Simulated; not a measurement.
# P2W (CdI2 type): a single-point run

Aim: a sound single-point run of P2W (CdI2 type). The structure is shown as the input types it.

Method: DFT, PBE, all-electron PAW with datasets made for the crystal, scalar-relativistic.

## 1. The structure to begin with

It takes space group P-3m1 (No. 164, trigonal). Conventional cell: a = 2.508 Å, b = 2.508 Å, c = 4.189 Å, α = 90.00°, β = 90.00°, γ = 120.00°. W (site symmetry -3m) has 6 P at 1.98 Å as nearest neighbours. Around P (site symmetry 3m) lie 3 W at 1.98 Å and 3 P at 2.09 Å.

As a file:

```
W P
1.0
     2.50849    0.00000    0.00000
    -1.25425    2.17242    0.00000
     0.00000    0.00000    4.18900
W P
1 2
Direct
  0.00000 0.00000 0.00000
  0.33333 0.66667 0.32072
  0.66667 0.33333 0.67928
```

## 2. Input and run

File input.yaml:

```yaml
crystal:
  lattice:
    - [2.50849366, 0.0, 0.0]
    - [-1.25424683, 2.17241923, 0.0]
    - [0.0, 0.0, 4.18900068]
  atoms:
    - { symbol: W, position: [0.0, 0.0, 0.0] }
    - { symbol: P, position: [0.3333333333, 0.6666666667, 0.3207207757] }
    - { symbol: P, position: [0.6666666667, 0.3333333333, 0.6792792243] }
kpoints:
  mp_grid: { grid: [12, 12, 7] }
  band_path:
    path:
      - [0.0, 0.0, 0.0]
      - [0.5, 0.0, 0.0]
      - [0.3333333333, 0.3333333333, 0.0]
      - [0.0, 0.0, 0.0]
      - [0.0, 0.0, 0.5]
      - [0.5, 0.0, 0.5]
      - [0.3333333333, 0.3333333333, 0.5]
      - [0.0, 0.0, 0.5]
      - [0.5, 0.0, 0.5]
    npoints: 8
scf:
  occupations: { method: fermi_dirac, width: 0.03 }
  max_iter: 75
hamiltonian:
  xc: pbe
  pseudopotentials: { kind: all_electron, datasets: crystal }
output:
  forces: true
  stress: true
  eigenvalues: true
  efg: { contact_densities: true }
```

Command:

```
$ dft run input.yaml --threads 1 --pin off --max-ram 3072MiB --backend cpu --events-out ev --progress --plain --runs-dir out
```

Q: Will this input give a usable result? If not, why, and what should change?

This run ends as converged, with warnings (crystal datasets made, gradients without spin orbit). It gives a pressure of 510 GPa and a largest force of 16.7 eV/Å, which is large; a structure far from rest gives such values too, whatever the setting.

The structure was scaled down until the atoms press into each other. The shortest distance in the input is 1.98 Å, between atoms 1 (W) and 2 (P).

The cure: restore the intended size.

Of two timed runs behind this (inputs of 3 atoms), the shorter needed 30 s of wall time and the longer 68 s, on one thread (processor not recorded). The program was a development build.
